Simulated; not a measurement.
**Structure relaxation of NbRh₃**

Computed with an electronic-structure code, DFT PBE, scalar-relativistic, plane waves, PAW. Cutoff 420 eV, Γ-centred k mesh, Gaussian smearing, no spin polarisation in the final step.

The start puts NbRh₃ on the sites of a reported RuBr3 cell (P6_3/mcm, No. 193), with Nb in place of Ru, Rh in place of Br, at a guessed volume.

```
Nb Rh
1.0
     5.35075    0.00000    0.00000
    -2.67538    4.63389    0.00000
     0.00000    0.00000    4.83385
Nb Rh
2 6
Direct
  0.00000 0.00000 0.00000
  0.00000 0.00000 0.50000
  0.31150 0.31150 0.25000
  0.00000 0.31150 0.75000
  0.68850 0.00000 0.25000
  0.68850 0.68850 0.75000
  0.00000 0.68850 0.25000
  0.31150 0.00000 0.75000
```

Cell and atoms relax at zero pressure; the relaxation can't lower the symmetry of the start. After a coarse first stage the cell is made exact in the group found at 0.06 Å.

The zero of energy is the elements' standard structures at the same level; no fitted shifts are applied.

(1) What does it relax into?

(2) What are its volume, energy, density and gap?

Answers

(1) It ends in P6/mmm (No. 191). Conventional cell: a = 5.176 Å, c = 2.673 Å. Around Nb lie 2 Nb at 2.67 Å and 12 Rh at 2.91 Å; Rh is coordinated by 6 Rh at 2.59–2.67 Å and 4 Nb at 2.91 Å.

```cif
data_structure
_symmetry_space_group_name_H-M 'P6/mmm'
_symmetry_Int_Tables_number 191
_cell_length_a 5.1763
_cell_length_b 5.1763
_cell_length_c 2.6735
_cell_angle_alpha 90.000
_cell_angle_beta 90.000
_cell_angle_gamma 120.000
_cell_volume 62.04
loop_
_atom_site_label
_atom_site_type_symbol
_atom_site_symmetry_multiplicity
_atom_site_Wyckoff_symbol
_atom_site_fract_x
_atom_site_fract_y
_atom_site_fract_z
_atom_site_occupancy
Nb1 Nb 1 a 0.00000 0.00000 0.00000 1
Rh1 Rh 3 g 0.50000 0.50000 0.50000 1
```

(2) The volume per atom is 15.51 Å³ and the density is 10.75 g/cm³. The energy over the elements is -0.02 eV/atom and the gap on the 12×12×8 mesh is 0 eV (a metal).

The final run used a 12×12×8 mesh on its 8-atom cell and 0.10 eV smearing. The k mesh leaves about 4 meV/atom of noise in metals. A structure relaxed within its symmetry needn't be a true minimum. The steps took about 8 core-minutes in all.